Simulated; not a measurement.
# ZrSi (CrB type): equation of state

The task here is to estimate one member of a computed series from the others.

Computed with an electronic-structure code (DFT PBEsol, scalar-relativistic, plane waves, PAW, unless a step's input says otherwise).

1 further run of the same task is left out (it didn't finish).

### Starting point

It takes space group Cmcm (No. 63, orthorhombic). Conventional cell: a = 3.735 Å, b = 9.878 Å, c = 3.739 Å, α = 90.00°, β = 90.00°, γ = 90.00°. Zr (site symmetry m2m) has 7 Si at 2.72 to 2.90 Å as nearest neighbours. Si (site symmetry m2m) is surrounded by 2 Si at 2.44 Å and 7 Zr at 2.72 to 2.90 Å.

As a file:

```cif
data_structure
_symmetry_space_group_name_H-M 'Cmcm'
_symmetry_Int_Tables_number 63
_cell_length_a 3.7350
_cell_length_b 9.8777
_cell_length_c 3.7388
_cell_angle_alpha 90.000
_cell_angle_beta 90.000
_cell_angle_gamma 90.000
_cell_volume 137.94
loop_
_atom_site_label
_atom_site_type_symbol
_atom_site_symmetry_multiplicity
_atom_site_Wyckoff_symbol
_atom_site_fract_x
_atom_site_fract_y
_atom_site_fract_z
_atom_site_occupancy
Zr1 Zr 4 c 0.50000 0.64511 0.25000 1
Si1 Si 4 c 0.50000 0.92101 0.25000 1
```

This cell comes from an earlier session at PBEsol: 17.242 Å³/atom at 0.02 GPa, on a 10×10×8 mesh.

Volume factors to run: 0.980, 1.020, 0.960, 1.040.

The first run:

input.yaml

```yaml
crystal:
  lattice:
    - [1.8549898883, -4.9057108326, 0.0]
    - [1.8549898883, 4.9057108326, 0.0]
    - [0.0, 0.0, 3.7136803257]
  atoms:
    - { symbol: Zr, position: [0.8548885712, 0.1451114288, 0.25] }
    - { symbol: Zr, position: [0.1451114288, 0.8548885712, 0.75] }
    - { symbol: Si, position: [0.5789895907, 0.4210104093, 0.25] }
    - { symbol: Si, position: [0.4210104093, 0.5789895907, 0.75] }
basis:
  ecutwfc: 420
  ecutrho_ratio: 4
kpoints:
  mp_grid: { grid: [10, 10, 8] }
hamiltonian:
  xc: pbesol
scf:
  occupations: { method: gaussian, width: 0.05 }
output:
  forces: true
  stress: true
  eigenvalues: true
relax:
  f_tol: 0.01
  max_steps: 40
  cell: { stress_tol: 0.1, fix: [volume] }
```

Among the steps run: Volume × 0.980; Volume × 1.020; Scaling the volume by 0.960; Scaling the volume by 1.040.

One table of the session follows, with a row left open; its other results are not shown here.

```
volume (Å³/atom)  energy (meV/atom)  pressure (GPa)
          16.552              14.11            6.78
          16.897               3.42            3.22
          17.242               0.00            0.02
          17.587                  ?               ?
          17.932              12.21           -5.50
```

Estimate the missing values for volume (Å³/atom) = 17.587.

Worked estimate for «energy (meV/atom)». A straight line through the neighbours (17.242, 0.00) and (17.932, 12.21) gives 0.00 + (12.21 − 0.00) × (17.587 − 17.242) / (17.932 − 17.242) = 6.11; a parabola fitted to 3 rows on both sides gives 2.93.

As computed: energy (meV/atom): 3.14; pressure (GPa): -2.88. In «energy (meV/atom)» the line misses by +2.97 and the parabola by -0.21.

volume (Å³/atom), energy (meV/atom) and a bar:
```
    16.55       14.1 ##############################
    16.90        3.4 #######
    17.24        0.0 
    17.59        3.1 #######
    17.93       12.2 ##########################
```

Wall-clock times with 4 atoms in the input, where recorded: PBEsol single point, 17 s; PBEsol fixed-volume relaxation (4 runs), 24 to 26 s each. They ran on 4 threads (processor not recorded). This isn't a like-for-like benchmark. The program was a development build.
